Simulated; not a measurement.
Here are 2 structures of CuYS2, each relaxed with r2SCAN (a plane-wave code). The cells were built from prototypes, so some may not be known phases; spin polarisation is off.

- R-3m ordering on rocksalt (4 atoms): the symmetry is R-3m (No. 166, trigonal); conventional cell a = 3.896 Å, c = 17.355 Å, 19.02 Å³ an atom. Around Cu lie 6 S at 2.62 Å; around Y lie 6 S at 2.73 Å; around S lie 3 Cu at 2.62 Å and 3 Y at 2.73 Å.
- P4/mmm ordering on rocksalt (4 atoms): the symmetry is P4/mmm (No. 123, tetragonal); a = 3.830 Å, c = 5.310 Å in the conventional setting, 19.47 Å³ an atom. Cu has 6 S at 2.65–2.71 Å; S has 2 Cu at 2.65 Å and 4 Y at 2.71 Å; Y has 6 S at 2.65–2.71 Å; S has 2 Y at 2.65 Å and 4 Cu at 2.71 Å.

(1) Which is lowest in energy with r2SCAN, and by how much?

(2) Does the order change among the functionals that relaxed these cells?

(3) What gaps does r2SCAN give on these cells?

(4) What gaps does PBE give on these cells?

## Answers

(1) Among these cells the lowest with r2SCAN is R-3m ordering on rocksalt (4 atoms), 57 meV an atom below the next, P4/mmm ordering on rocksalt (4 atoms). Other structures, not computed here, could lie lower.

(2) Not for the lowest cell. PBE agrees on the lowest cell. PBE: R-3m ordering on rocksalt (4 atoms) 0, P4/mmm ordering on rocksalt (4 atoms) 50 meV an atom.

(3) R-3m ordering on rocksalt (4 atoms): 1.44 i (T → F); P4/mmm ordering on rocksalt (4 atoms): none (overlap 0.93) (eV; d direct, i indirect).

(4) R-3m ordering on rocksalt (4 atoms): 1.21 i (T → F); P4/mmm ordering on rocksalt (4 atoms): none (overlap 0.98) (eV; d direct, i indirect).

Overlapping bands make a metal at that level, for which these meshes are coarse; small forces, stresses and energy differences are uncertain.

Timing: 9 timed runs behind this (inputs of 4 atoms) needed 6.1 s to 2.1 min of wall time each (median 22 s), on 2 threads of Arm Neoverse N1 or Arm Neoverse V1. Of these: PBE band structure (2 runs), 6.1 to 8.7 s each; r2SCAN single point (2 runs), 13 to 15 s each; PBE relaxation (2 runs), 22 to 29 s each; r2SCAN relaxation (2 runs), 43 to 53 s each. This isn't a like-for-like benchmark. The hosts were shared, and the program was a development build.
